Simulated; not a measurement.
A relaxed cell of BeTe is given with its symmetry left out. The cell was found from a structure generator's guess, not taken from experiment.

Method: DFT PBE, scalar-relativistic, plane waves, PAW. Cutoff 420 eV, Γ-centred mesh, Gaussian smearing, no spin polarisation.

```yaml
crystal:
  lattice:
    - [6.83497, 0.00000, 0.00000]
    - [0.00000, 8.02232, 0.00000]
    - [0.00000, 0.00000, 6.96607]
  atoms:
    - { symbol: Be, position: [0.83641, 0.86729, 0.58693] }
    - { symbol: Be, position: [0.66359, 0.13271, 0.08693] }
    - { symbol: Be, position: [0.16359, 0.13271, 0.41307] }
    - { symbol: Be, position: [0.33641, 0.86729, 0.91307] }
    - { symbol: Be, position: [0.16359, 0.36729, 0.91307] }
    - { symbol: Be, position: [0.33641, 0.63271, 0.41307] }
    - { symbol: Be, position: [0.66359, 0.36729, 0.58693] }
    - { symbol: Be, position: [0.83641, 0.63271, 0.08693] }
    - { symbol: Te, position: [0.69879, 0.86669, 0.90946] }
    - { symbol: Te, position: [0.80121, 0.13331, 0.40946] }
    - { symbol: Te, position: [0.19879, 0.86669, 0.59054] }
    - { symbol: Te, position: [0.30121, 0.13331, 0.09055] }
    - { symbol: Te, position: [0.30121, 0.36669, 0.59054] }
    - { symbol: Te, position: [0.19879, 0.63331, 0.09055] }
    - { symbol: Te, position: [0.69879, 0.63331, 0.40946] }
    - { symbol: Te, position: [0.80121, 0.36669, 0.90946] }
```

The zero of energy is the elements' standard structures at the same level; no fitted shifts are applied.

Q: Find its symmetry and describe it.

A: Pbca (No. 61). Conventional cell: a = 6.835 Å, b = 8.022 Å, c = 6.966 Å. Be has 4 Te at 2.44–2.48 Å; Te is surrounded by 4 Be at 2.44–2.48 Å.

Q: How far does it lie from the elements in energy?

A: −0.296 eV/atom. A negative formation energy is needed for stability but isn't enough: competing phases decide.

Q: Is it a metal?

A: No, the gap on the 4×4×4 mesh is 2.27 eV.

The last run used a 4×4×4 mesh for its 16-atom cell and Gaussian smearing of 0.02 eV. Spin–orbit coupling, which can matter for Te, is left out. Kohn–Sham gaps at this level usually fall short of measured ones. The missing spin–orbit coupling can work the other way here. The reference form of Te is held partly by dispersion forces, which this level lacks. A later test with randomly moved atoms came back to the same energy, though modes that don't fit the test's cell weren't probed.

Wall times with 16 atoms in the input, where recorded: PBE single point, 8.7 s; PBE cell relaxation, 35 s. They ran on 4 threads of Arm Neoverse V1. Launch command: `dft run input.yaml --threads 4 --pin off --max-ram 8192MiB --backend cpu --events-out ev --progress --plain --runs-dir out`. This isn't a like-for-like benchmark. The hosts were shared, and the program was a development build.
